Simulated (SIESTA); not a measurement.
# CuO in SIESTA: convergence with k mesh

CuO:

```
Cu O
1.0
     3.17550    0.00000    0.00000
     0.00000    3.17550    0.00000
     0.00000    0.00000    4.64953
Cu O
2 2
Direct
  0.99804 0.00095 0.99545
  0.49965 0.50733 0.00178
  0.50550 0.99608 0.26765
  0.99782 0.50034 0.72497
```

The cell was built by a generator and needn't be a form met in nature.

The cell isn't the ideal one: atoms moved at random, drawn with an rms of 0.05 Å.

- Program: SIESTA 5.4.2
- Task: single point
- Functional: PBE
- Potentials or basis: PseudoDojo 0.4 standard (PBE files)
- Basis: DZP (energy shift 0.003 Ry; two zetas on semicore shells)
- Grid cutoff: 800 Ry
- Energy shift: 0.003 Ry
- k mesh: 2 × 2 × 2
- Occupations: fermi-dirac, width 0.05 eV
- Spin: no spin polarisation

These are the settings of the first run; the series varies k mesh, with any setting tied to it.

Hardware: 1 thread of Arm Neoverse V1, with other jobs on the host.

| k mesh | energy less the tightest run, at zero smearing (meV/atom) | pressure (GPa) | largest force (eV/Å) | SCF cycles | CPU time (s) | peak memory (GiB) |
| --- | --- | --- | --- | --- | --- | --- |
| 2 × 2 × 2 | 47.32 | 18.13 | 1.078 | 14 | 49 | 0.32 |
| 3 × 3 × 2 | -5.06 | 17.30 | 0.907 | 13 | 47 | 0.32 |
| 4 × 4 × 3 | -1.24 | 17.33 | 0.833 | 13 | 49 | 0.32 |
| 6 × 6 × 4 | 0.84 | 17.38 | 0.819 | 13 | 55 | 0.32 |
| 7 × 7 × 5 | 0.33 | 17.37 | 0.828 | 13 | 58 | 0.32 |
| 8 × 8 × 6 | 0.10 | 17.37 | 0.826 | 13 | 68 | 0.32 |
| 10 × 10 × 8 | 0.00 | 17.37 | 0.826 | 13 | 89 | 0.32 |

Against the tightest run, the energy stays within 1 meV/atom from 6 × 6 × 4 on; the pressure stays within 0.1 GPa from 3 × 3 × 2 on; the largest force stays within 0.005 eV/Å from 7 × 7 × 5 on. Meshes of other sizes hit other points, so gaps and Fermi surfaces needn't settle smoothly. The tightest run that finished is the yardstick and may itself not be fully converged.

Caveat, for the tightest run too: short orbitals over semicore shells can move pressures by several GPa; the basis of atomic orbitals isn't converged, which shifts pressures, moduli and gaps; the run has no spin polarisation; semilocal functionals often make such compounds metallic where correlation or magnetic order opens a gap, which also shifts bond lengths.
